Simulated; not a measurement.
An input:

```yaml
crystal:
  lattice:
    - [1.6953679271, 0.0, 0.0]
    - [-0.8476839635, 1.4682316937, 0.0]
    - [0.0, 0.0, 6.0523248146]
  atoms:
    - { symbol: C, position: [0.3333333333, 0.6666666667, 0.25] }
    - { symbol: C, position: [0.6666666667, 0.3333333333, 0.75] }
hamiltonian:
  xc: lda
  pseudopotentials:
    kind: paw_fr
    paw:
      C: "pseudopotentials/C.paw"
basis:
  ecutwfc: 420
  fft_grid_basis: typed
kpoints:
  mp_grid: { grid: [21, 21, 5], shift: [0, 0, 0] }
magnetization:
  noncollinear: true
  spin_orbit: true
scf:
  occupations: { method: fermi_dirac, width: 0.1 }
```

Output

```
Warning: the record states the generating functional pbe (its physics header spells it `PBE`), which answers neither for hamiltonian.xc's functional nor for the lda family's — results may be inconsistent (PPs are generated against a specific XC)
Engine: dft, x86_64-unknown-linux-gnu
Pseudopotentials: kind: paw_fr
Pseudopotential: C, paw_fr, valence charge 4, recommended cutoff 420 eV (normal) 
Functional definition: SPW92
  exchange = slater_x
  correlation = pw_c
non-collinear run that drives no moment, with spin-orbit: no starting moment large enough to seed its density (crystal.atoms[].spin), no starting occupations that ask for one, no magnetisation constraint and no magnetic field, so the semilocal B_xc is pinned to zero
Crystal: 2 atoms, lattice volume = 15.065 Å³
Basis set: ecut = 420 eV, 291 PW (Γ)
Bands: 16, of which v1, the nominal top of the filled ones, is band 8 counted from 1 (7 counted from 0)
Symmetry: 24 space group operations + 24 with time reversal
Magnetic group: BNS 194.264 (UNI 1494), of the structure as read, at distance tolerance 2.5e-5 Å
k-points: 144 of 2205
Projection manifold: j_resolved (fully-relativistic pseudo-atomic orbitals)
Non-local potential: C, projectors of the file, l = 0: 2, l = 1: 4, l = 2: 2
PAW form: soft (Blöchl's): semilocal exchange-correlation on the pseudo side does not see the compensation charge
PAW frozen core: C, regenerated for the run's functional, and the local potential with it (the file was generated under x = pbe(κ = 0.804, μ = 0.2195149727645171), c = pbe(β = 0.06672455060314922))
PAW one-centre angular grid: C, 110 points (default); XC on 64 Gauss nodes
Initial density: superposition of atomic densities (chi_scale 0.1, normalization cell)
Initial wavefunctions: pseudopotential atomic-orbital guess
Functional: x = slater, c = lda
SCF iter   1: F=—  HF=-478.173464 eV  |F-HF|=—  |Δ(HF+E_count)|=         —  Δρ=3.84e-2  dr2=3.12e-1  dr2_m=0.00e0 (ungated)  ethr=3.10e-3  |M|=0.00e0 ∫|m|=0.00e0 μB  |m|>n=0.0e0 m-floor=0.0e0 τ_xc=0.0e0  β_m=0.30  ⟨swp⟩=5.2  Hψ=6336  notcnv=0  defer=2
SCF iter   2: F=—  HF=-478.154387 eV  |F-HF|=—  |Δ(HF+E_count)|=   1.91e-2  Δρ=2.98e-2  dr2=1.99e-1  dr2_m=0.00e0 (ungated)  ethr=3.10e-3  |M|=0.00e0 ∫|m|=0.00e0 μB  |m|>n=0.0e0 m-floor=0.0e0 τ_xc=0.0e0  β_m=0.61  ⟨swp⟩=1.0  Hψ=1728  notcnv=0  defer=2
SCF iter   3: F=—  HF=-478.091921 eV  |F-HF|=—  |Δ(HF+E_count)|=   6.25e-2  Δρ=3.79e-3  dr2=1.08e-3  dr2_m=0.00e0 (ungated)  ethr=2.49e-3  |M|=0.00e0 ∫|m|=0.00e0 μB  |m|>n=0.0e0 m-floor=0.0e0 τ_xc=0.0e0  β_m=0.75  ⟨swp⟩=2.5  Hψ=1979  notcnv=0  defer=4
SCF iter   4: F=—  HF=-478.092941 eV  |F-HF|=—  |Δ(HF+E_count)|=   1.02e-3  Δρ=6.23e-4  dr2=9.83e-5  dr2_m=0.00e0 (ungated)  ethr=1.34e-5  |M|=0.00e0 ∫|m|=0.00e0 μB  |m|>n=0.0e0 m-floor=0.0e0 τ_xc=0.0e0  β_m=0.78  ⟨swp⟩=1.3  Hψ=1120  notcnv=0  defer=12
SCF iter   5: F=—  HF=-478.092906 eV  |F-HF|=—  |Δ(HF+E_count)|=   3.57e-5  Δρ=3.13e-5  dr2=5.55e-8  dr2_m=0.00e0 (ungated)  ethr=1.25e-9  |M|=0.00e0 ∫|m|=0.00e0 μB  |m|>n=0.0e0 m-floor=0.0e0 τ_xc=0.0e0  β_m=0.86  ⟨swp⟩=2.0  Hψ=3813  notcnv=0
SCF iter   6: F=-478.092906 eV  HF=-478.092906 eV  |F-HF|=2.45e-9  |Δ(HF+E_count)|=   5.45e-9  Δρ=4.02e-6  dr2=3.93e-9  dr2_m=0.00e0 (ungated)  ethr=6.94e-10  |M|=0.00e0 ∫|m|=0.00e0 μB  |m|>n=0.0e0 m-floor=0.0e0 τ_xc=0.0e0  ⟨swp⟩=1.0  Hψ=3216  notcnv=0
SCF 1 converged in 6 iterations: F = -478.092906 eV  dr2 = 3.93e-9
SCF converged after 6 iterations
Magnetization: |M| = 0.0000 μB,  M = (+0.0000, +0.0000, +0.0000) μB
Absolute magnetization: 0.0000 μB (∫|m|)
  site 0: m = (+0.0000, +0.0000, +0.0000) μB, |m| = 0.0000 μB  (R = 0.70 Å)
  site 1: m = (+0.0000, +0.0000, +0.0000) μB, |m| = 0.0000 μB  (R = 0.70 Å)
Free energy (F): -478.092906 eV
Harris-Foulkes:  -478.092906 eV  (|F-HF|=2.45e-9)
Internal energy: -478.074333 eV  (E = F + TS)
E sigma→0 (E₀):  -478.083620 eV
Entropy (-TS):   -0.018573 eV (-9.286 meV/atom)
Fermi energy:    9.888055 eV
--- Per-component energies (eV) ---
  E_band       = 4.093859
  E_kinetic    = 174.110630
  E_local      = -210.202449  (includes V_loc(G=0)·N_el)
  E_nonlocal   = 55.777369
  E_hartree    = 56.914345
  E_xc         = -94.067089
  E_vxc        = -116.887017  (∫ρ·V_xc dr)
  E_paw        = -181.456988  (= ΣΔE_a)
  E_vpaw       = -12.532481  (= ΣTr[D̂ρ^β])
  E_aug_tail   = 0.000011  (compensation charges beyond the density's cutoff)
  E_ewald      = -279.275864
  E_core_change = 0.125702  (= ΣΔE_core)
  E_smearing   = -0.018573  (= −TS)
  E_closure    = 0.000000  (closes the sum)
  Σ components = -478.092906   (vs F -478.092906, Δ=0.00e0)
```

Time and hardware: the run behind this (2 atoms in its input) took 1 s on 2 threads (processor not recorded). The program was a development build.
